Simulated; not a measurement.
input.yaml

```yaml
crystal:
  lattice:
    - [-2.1431347099, 2.1431347099, 2.1431347099]
    - [2.1431347099, -2.1431347099, 2.1431347099]
    - [2.1431347099, 2.1431347099, -2.1431347099]
  atoms:
    - { symbol: La, position: [0.0, 0.0, 0.0] }
hamiltonian:
  xc: revpbe
  pseudopotentials:
    kind: paw
    paw:
      La: "pseudopotentials/La.paw"
basis:
  ecutwfc: 420
  fft_grid_basis: typed
kpoints:
  mp_grid: { grid: [17, 17, 17], shift: [0, 0, 0] }
magnetization:
  spin_polarized: false
scf:
  occupations: { method: fermi_dirac, width: 0.1 }
output:
  write_density: true
  write_potential: true
  elf: true
  volumetric_format: npy
```

Output

```
Engine: dft, aarch64-unknown-linux-gnu
Pseudopotentials: kind: paw
Pseudopotential: La, paw, valence charge 11, recommended cutoff 420 eV (normal) 
Functional definition: revPBE
  parameter kappa = 1.245
  parameter beta = 0.06672455060314922
  exchange = pbe_x(kappa = kappa, mu = beta*pi^2/3)
  correlation = pbe_c(beta = beta)
Crystal: 1 atoms, lattice volume = 39.374 Å³
Basis set: ecut = 420 eV, 767 PW (Γ)
Bands: 10, of which v1, the nominal top of the filled ones, is band 6 counted from 1 (5 counted from 0)
Symmetry: 48 space group operations
Space group: Im-3m (ITA 229), of the structure as read, at distance tolerance 3.4e-5 Å
k-points: 165 of 4913
Non-local potential: La, projectors of the file, l = 0: 3, l = 1: 2, l = 2: 2, l = 3: 3
PAW form: soft (Blöchl's): semilocal exchange-correlation on the pseudo side does not see the compensation charge
PAW frozen core: La, regenerated for the run's functional, and the local potential with it (the file was generated under x = pbe(κ = 0.804, μ = 0.2195149727645171), c = pbe(β = 0.06672455060314922))
PAW one-centre angular grid: La, 590 points (default); XC on 64 Gauss nodes
Initial density: superposition of atomic densities (neutral atoms: chi_scale 0, normalization atom), corrected by the library's trained network
Initial wavefunctions: pseudopotential atomic-orbital guess
Functional: x = revpbe(κ = 1.245, μ = 0.2195149727645171), c = pbe(β = 0.06672455060314922)
SCF iter   1: F=—  HF=-6256.889560 eV  |F-HF|=—  |Δ(HF+E_count)|=         —  Δρ=2.61e-3  dr2=1.25e-3  ethr=1.77e-3  ⟨swp⟩=3.7  Hψ=7557  notcnv=0
SCF iter   2: F=—  HF=-6256.890530 eV  |F-HF|=—  |Δ(HF+E_count)|=   9.70e-4  Δρ=1.41e-3  dr2=3.09e-4  ethr=1.13e-5  ⟨swp⟩=2.3  Hψ=3983  notcnv=0
SCF iter   3: F=—  HF=-6256.891132 eV  |F-HF|=—  |Δ(HF+E_count)|=   6.02e-4  Δρ=2.75e-4  dr2=1.71e-5  ethr=2.81e-6  ⟨swp⟩=2.1  Hψ=2659  notcnv=0
SCF iter   4: F=—  HF=-6256.891161 eV  |F-HF|=—  |Δ(HF+E_count)|=   2.84e-5  Δρ=5.70e-5  dr2=1.23e-6  ethr=1.55e-7  ⟨swp⟩=2.3  Hψ=2643  notcnv=0
iter 5 did not close the SCF: its close was put off for the readings that it lacked (scf_convergence_deferred on its scf_iter line)
SCF iter   5: F=-6256.891161 eV  HF=-6256.891161 eV  |F-HF|=2.54e-8  |Δ(HF+E_count)|=   4.00e-7  Δρ=1.36e-5  dr2=8.19e-8  ethr=1.12e-8  ⟨swp⟩=2.1  Hψ=2010  notcnv=0
SCF iter   6: F=-6256.891161 eV  HF=-6256.891161 eV  |F-HF|=1.26e-9  |Δ(HF+E_count)|=   4.14e-8  Δρ=3.73e-6  dr2=2.71e-9  ethr=7.44e-10  ⟨swp⟩=1.1  Hψ=5050  notcnv=0
SCF 1 converged in 6 iterations: F = -6256.891161 eV  dr2 = 2.71e-9
SCF converged after 6 iterations
Free energy (F): -6256.891161 eV
Harris-Foulkes:  -6256.891161 eV  (|F-HF|=1.26e-9)
Internal energy: -6256.802215 eV  (E = F + TS)
E sigma→0 (E₀):  -6256.846688 eV
Entropy (-TS):   -0.088946 eV (-88.946 meV/atom)
Fermi energy:    10.387781 eV
--- Per-component energies (eV) ---
  E_band       = -53.403171
  E_kinetic    = 192.142806
  E_local      = -353.267722  (includes V_loc(G=0)·N_el)
  E_nonlocal   = 94.099018
  E_hartree    = 111.346084
  E_xc         = -138.999422
  E_vxc        = -146.813835  (∫ρ·V_xc dr)
  E_paw        = -5422.413805  (= ΣΔE_a)
  E_vpaw       = -62.256106  (= ΣTr[D̂ρ^β])
  E_aug_tail   = -0.000000  (compensation charges beyond the density's cutoff)
  E_ewald      = -739.669352
  E_core_change = -0.039821  (= ΣΔE_core)
  E_smearing   = -0.088946  (= −TS)
  E_closure    = 0.000000  (closes the sum)
  Σ components = -6256.891161   (vs F -6256.891161, Δ=0.00e0)
--- Band table (eV; the first three rows and the last of 165) ---
  k-point 0: bands = ["-22.6008", "-5.6760", "-5.6760", "-5.6760", "7.1475", "11.7376", "11.7376", "11.7376", "11.8212", "11.8212"]
  k-point 1: bands = ["-22.5953", "-5.7200", "-5.6889", "-5.6765", "7.2502", "11.5640", "11.5722", "11.7347", "11.8471", "11.9434"]
  k-point 2: bands = ["-22.5797", "-5.8439", "-5.7257", "-5.6778", "7.5402", "11.3198", "11.3382", "11.7275", "11.8998", "12.0529"]
  k-point 164: bands = ["-22.3211", "-6.4632", "-6.4551", "-6.4551", "8.6691", "8.6936", "11.8574", "11.9899", "11.9899", "11.9902"]
```

Timing: the run behind this took 1.8 s of wall time on 2 threads (processor not recorded). The program was a development build.
